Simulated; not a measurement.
# Contact hyperfine fields in Al2CoO4

Cell: a computed structure from the Materials Project (it need not be an observed phase), ions relaxed with PBE at fixed cell.

```
CELL_PARAMETERS angstrom
0.00000 4.04020 4.04020
4.04020 0.00000 4.04020
4.04020 4.04020 0.00000
ATOMIC_POSITIONS crystal
Al 0.12500 0.62500 0.12500
Al 0.62500 0.12500 0.12500
Al 0.12500 0.12500 0.62500
Al 0.12500 0.12500 0.12500
Co 0.50000 0.50000 0.50000
Co 0.75000 0.75000 0.75000
O 0.88901 0.33297 0.88901
O 0.36099 0.36099 0.36099
O 0.88901 0.88901 0.33297
O 0.33297 0.88901 0.88901
O 0.91703 0.36099 0.36099
O 0.36099 0.36099 0.91703
O 0.88901 0.88901 0.88901
O 0.36099 0.91703 0.36099
```

Atoms are numbered from 1 in the order listed; like atoms form one site, named after its first atom.

The numbers come from a DFT calculation (PBE, plane waves and PAW, scalar-relativistic, collinear spin, 420 eV cutoff, Γ-centred 7×7×7 k-points, Fermi–Dirac smearing 0.02 eV). Start moments as typed (μB): 0 0 0 0 3 -3 0 0 0 0 0 0 0 0 by atom.

B_c = (2μ₀/3)μB(ρ↑ − ρ↓), with the spin density averaged over the Thomson radius around the nucleus, 7.77 T per e/Å³, positive along the up direction of the run. The valence column is what the valence and semicore waves of the PAW files give as listed; the rest comes from solving these waves and the inner shells again in each spin's potential.

Task: Give the site moments and the Fermi-contact fields.

Result: The cell's net moment is 0.00 μB. One atom of each set is listed; on Co and O some atoms of the set carry the same values with the opposite sign.

```json
{"site": "Al", "atom": "1", "m (μB)": "0.00", "B_c (T)": "0.0", "valence column (T)": "0.0", "rest (T)": "0.0"}
{"site": "Co", "atom": "5", "m (μB)": "2.32", "B_c (T)": "-19.2", "valence column (T)": "30.1", "rest (T)": "-49.3"}
{"site": "O", "atom": "7", "m (μB)": "-0.07", "B_c (T)": "-3.5", "valence column (T)": "-4.3", "rest (T)": "0.8"}
```

On Co the field amounts to -8.3 T per μB of the site's moment: core polarisation sets it against the moment.

At this cell the PBE pressure is 7 GPa, so with PBE the cell would grow if it were relaxed. The entry's cell may itself be off. The magnetic order is the one that the run reached from its start moments, not necessarily the measured one. Semilocal functionals underestimate core polarisation, so for a given moment the contact field on a magnetic ion comes out too small, by up to a factor of two. Orbital and dipolar fields are left out; they are small for half-filled shells and for d³ or d⁸ ions in regular octahedra, but can rival the contact field on other open-shell ions. The positions come from a relaxation that may have had another order of the moments. The zeros on Al can come from up and down neighbours that cancel in this order.

The run behind this (14 atoms in its input) took 33 s of wall time on 4 threads of Arm Neoverse N1, with a peak memory of 0.67 GiB. Command: `dft run input.yaml --threads 4 --pin off --max-ram 10240MiB --backend cpu --events-out ev --progress --plain --runs-dir out`. The host was shared with other jobs. The program was a development build.
